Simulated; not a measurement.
All numbers below come from DFT PBE, scalar-relativistic, plane waves, PAW. Plane waves to 420 eV, a 12×12×4 mesh through Γ for the 8-atom cell and 0.02 eV Gaussian smearing; no spin polarisation.

Formation energies are uncorrected and count from the elements' standard states at the same level.

**Question.** Find a candidate trigonal narrow-gap semiconductor that holds Cd and 2 more elements, with a gap near 0.3 eV, a formation energy near −0.49 eV/atom and about 35 Å³ per atom, in a cell of 8 atoms. Its symmetry should be P3m1 (No. 156).

**Answer.** Cd4Te3Se, space group P3m1 (No. 156). Cd on its first site has 3 Se at 2.76 Å and 1 Te at 2.87 Å; around Cd on its second site lie 4 Te at 2.84–2.86 Å; Te on its first site is surrounded by 4 Cd at 2.84–2.87 Å; Se has 4 Cd at 2.69–2.76 Å; 4 more sites not described.

```cif
data_structure
_symmetry_space_group_name_H-M 'P3m1'
_symmetry_Int_Tables_number 156
_cell_length_a 4.6046
_cell_length_b 4.6046
_cell_length_c 15.0715
_cell_angle_alpha 90.000
_cell_angle_beta 90.000
_cell_angle_gamma 120.000
_cell_volume 276.73
loop_
_atom_site_label
_atom_site_type_symbol
_atom_site_symmetry_multiplicity
_atom_site_Wyckoff_symbol
_atom_site_fract_x
_atom_site_fract_y
_atom_site_fract_z
_atom_site_occupancy
Cd1 Cd 1 c 0.66667 0.33333 0.23933 1
Cd2 Cd 1 c 0.66667 0.33333 0.75405 1
Cd3 Cd 1 b 0.33333 0.66667 0.49691 1
Cd4 Cd 1 b 0.33333 0.66667 0.01108 1
Te1 Te 1 c 0.66667 0.33333 0.42998 1
Te2 Te 1 c 0.66667 0.33333 0.94400 1
Te3 Te 1 b 0.33333 0.66667 0.68695 1
Se1 Se 1 b 0.33333 0.66667 0.18942 1
```

The volume per atom is 34.59 Å³ and the density is 5.47 g/cm³. The formation energy is −0.491 eV/atom. The gap on the 12×12×4 mesh of the 8-atom cell is 0.32 eV.

It was reached by relaxing an invented guess, and it needn't be the stable form of this composition. Other answers may fit too; this one was computed.

These runs have no spin–orbit coupling, which can matter for Te. Kohn–Sham gaps at this level usually fall short of measured ones. The missing spin–orbit coupling can work the other way here. The reference forms of Se and Te are held partly by dispersion forces, which this level lacks. Small gaps are read on the mesh alone, and bands can cross between its points. A later test with randomly moved atoms came back to the same energy, though modes that don't fit the test's cell weren't probed.

Wall time of the runs with 8 atoms in the input, where recorded: PBE single point, 4.1 s; PBE cell relaxation, 1.9 min. They ran on 4 threads of Arm Neoverse V2. Launch command: `dft run input.yaml --threads 4 --pin off --max-ram 8192MiB --backend cpu --events-out ev --progress --plain --runs-dir out`. The times give a sense of scale, and aren't a controlled comparison. The hosts were shared with other jobs. The program was a development build.
